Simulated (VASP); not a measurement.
**Results of a VASP single-point calculation on AlAs (strained wurtzite)**

POSCAR

```
Al As
 1.0000000000000000
     4.0470498195183442    0.0000000000288677    0.0000000000000000
    -2.0235249097841721    3.5048479540696795    0.0000000000000000
     0.0000000000000000    0.0000000000000000    6.5560970549000004
 Al  As
   2   2
Cartesian
 -0.0000000000166667  2.3365653027227422 -0.0049619225120279
  2.0235249097508392  1.1682826513758049  3.2730866049379719
 -0.0000000000166667  2.3365653027227422  2.4634983180995280
  2.0235249097508392  1.1682826513758049  5.7415468455495287
```

```json
{
  "gap between bands v and c": "1.61 eV",
  "least direct gap": "1.61 eV",
  "largest force": "0.01 eV/Å"
}
```

Band v is the last that the valence electrons fill when counted band by band, and c is the next. Levels in eV from the top of v:

```
point    v−1      v     c   c+1
    Γ   0.00   0.00  1.61  1.93
    M  -1.98  -0.87  1.72  3.04
    K  -2.55  -2.35  2.30  5.84
    A  -0.55  -0.55  2.41  2.41
    L  -1.64  -1.64  1.98  1.98
    H  -1.21  -1.21  2.77  2.77
```

Task: Which of these levels of theory gave these results?
A. PBE
B. LDA
C. PBE0
D. HSE06
E. r²SCAN
F. PBEsol
G. PBE with spin–orbit coupling

Result: A.

The INCAR was:

```
LCHARG = .TRUE.
GGA = PE
NBANDS = 16
NELM = 120
NSW = 0
PREC = Accurate
ISMEAR = -1
LELF = .TRUE.
LWAVE = .FALSE.
ENCUT = 520
ISIF = 2
LASPH = .TRUE.
SIGMA = 0.02
EDIFF = 1E-7
IBRION = -1
LREAL = .FALSE.
```

Timing: the PBE single point behind this (4 atoms in its input) needed 91 s (wall time) on one MPI rank of Intel Xeon Platinum 8488C. Command: `mpirun -np 1 vasp_std`. The host was shared with other jobs.
